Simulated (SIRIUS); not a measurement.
A run of SIRIUS 7.10.0:

The input sirius.json:

```json
{
  "control": {
    "processing_unit": "cpu",
    "verbosity": 2,
    "num_bands_to_print": 20,
    "print_forces": true,
    "print_stress": true
  },
  "parameters": {
    "electronic_structure_method": "pseudopotential",
    "xc_functionals": ["XC_GGA_X_PBE", "XC_GGA_C_PBE"],
    "gk_cutoff": 9.2,
    "pw_cutoff": 18.4,
    "ngridk": [9, 9, 9],
    "shiftk": [0, 0, 0],
    "smearing": "fermi_dirac",
    "smearing_width": 0.0018374661,
    "num_bands": 20,
    "num_mag_dims": 0,
    "num_dft_iter": 100,
    "energy_tol": 1e-08,
    "density_tol": 1e-06
  },
  "iterative_solver": {
    "type": "davidson",
    "min_tolerance": 1e-09,
    "tolerance_scale": [0.1, 0.25]
  },
  "mixer": {
    "type": "anderson",
    "beta": 0.7,
    "max_history": 8
  },
  "settings": {
    "tol_ne": 1e-10,
    "pseudo_grid_cutoff": 6.5
  },
  "unit_cell": {
    "lattice_vectors": [
      [0.0, 0.707106781187, 0.707106781187],
      [0.707106781187, 0.0, 0.707106781187],
      [0.707106781187, 0.707106781187, 0.0]
    ],
    "lattice_vectors_scale": 7.1289646741,
    "atom_coordinate_units": "lattice",
    "atom_types": ["Pt", "S"],
    "atom_files": {
      "Pt": "Pt.json",
      "S": "S.json"
    },
    "atoms": {
      "Pt": [
        [0.5, 0.5, 0.5]
      ],
      "S": [
        [0.0, 0.0, 0.0]
      ]
    }
  }
}
```

Potentials or basis: SPMS 1.0 PBE (norm-conserving).

The run is started by

```console
$ upf_to_json 78_Pt_18_2.2_2.4_pbe_n_v1.0.upf
$ upf_to_json 16_S_6_1.8_1.9_pbe_n_v1.0.upf
$ OMP_NUM_THREADS=1 sirius.scf --input=sirius.json --output=out.json --task=0
```

Hardware: 1 thread of Arm Neoverse V1, with other jobs on the host.

**Question.** Estimate the wall time of this run.

**Answer.** Run time: 67 s on 1 thread of Arm Neoverse V1 (shared host), peak memory 0.48 GiB. Counts: scf iterations 11, k points 35, plane waves 3383, bands 20.
